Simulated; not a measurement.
CdTe (honeycomb monolayer), relaxed with r2SCAN: 5 runs in a PAW code, each a calculation of independent-particle optics. The sheet's in-plane cell has a = 4.694 Å, b = 4.694 Å (γ = 120.0°), and its outermost atoms lie 0.41 Å apart along the normal. Around Cd lie 3 Te at 2.74 Å; around Te lie 3 Cd at 2.74 Å. (Calculated; spin-unpolarised; the phase may be known or hypothetical.)

```xyz
2
Lattice="4.6936 0.0000 0.0000 -2.3468 4.0648 0.0000 0.0000 0.0000 24.6000" Properties=species:S:1:pos:R:3 pbc="T T F"
Cd    0.0000    2.7099    7.9970
Te    2.3468    1.3549    8.4030
```
Two periodic directions, a and b.

On meshes this coarse, single peaks can be features of the mesh. No local fields, no excitons; the zone sum runs over the cells of the mesh, and ε∞ includes the bands left out of the spectrum. Up to four peaks are listed, those above 15 % of the tallest and inside the complete range; the four can differ from row to row. Rows marked drawn have settings drawn at random (some not listed).

| functional | k mesh | broadening (eV) | scissors (eV) | range (eV) | settings | direct gap on the mesh before scissors (eV) | ε∞ xx | ε∞ yy | ε∞ zz | complete up to (eV) | tallest peaks of mean ε₂ (eV) |
| --- | --- | --- | --- | --- | --- | --- | --- | --- | --- | --- | --- |
| PBE | 6×6×1 | 0.1 | 0.00 | 0–12 | chosen | 1.20 | 2.63 | 2.63 | 1.46 | 12.0 | 1.35 3.40 3.80 4.90 |
| r2SCAN | 6×6×1 | 0.1 | 0.00 | 0–12 | chosen | 1.66 | 2.25 | 2.25 | 1.42 | 12.0 | 3.80 4.20 5.35 5.80 |
| PBE | 6×6×1 | 0.1 | 0.85 (to HSE06) | 0–12 | chosen | 1.20 | 2.26 | 2.26 | 1.41 | 12.0 | 2.20 4.25 4.65 5.75 |
| PBE | 6×6×1 | 0.03 | 0.30 | 2–30 | drawn | 1.20 | 2.47 | 2.47 | 1.44 | 30.0 | 4.20 5.20 5.60 6.20 |
| r2SCAN | 6×6×1 | 0.03 | 2.50 | 0–30 | drawn | 1.66 | 1.77 | 1.77 | 1.32 | 30.0 | 4.40 6.60 7.80 8.40 |

A sheet's ε refers to the whole height of the cell: ε − 1 falls as one over that height, zz lacks the depolarisation, and means are over the plane.

Spin-orbit coupling is left out, which matters wherever the heavy atoms make up the band edges.

Time and hardware: 5 timed runs behind this (inputs of 2 atoms) needed 28 s to 2.6 min of wall time each (median 60 s), on 2 threads of AMD EPYC 7R13 (Zen 3). Launch command: `dft run input.yaml --threads 2 --pin off --max-ram 20275MiB --backend cpu --events-out ev --progress --plain --runs-dir out`. The hosts were shared, and the program was a development build.
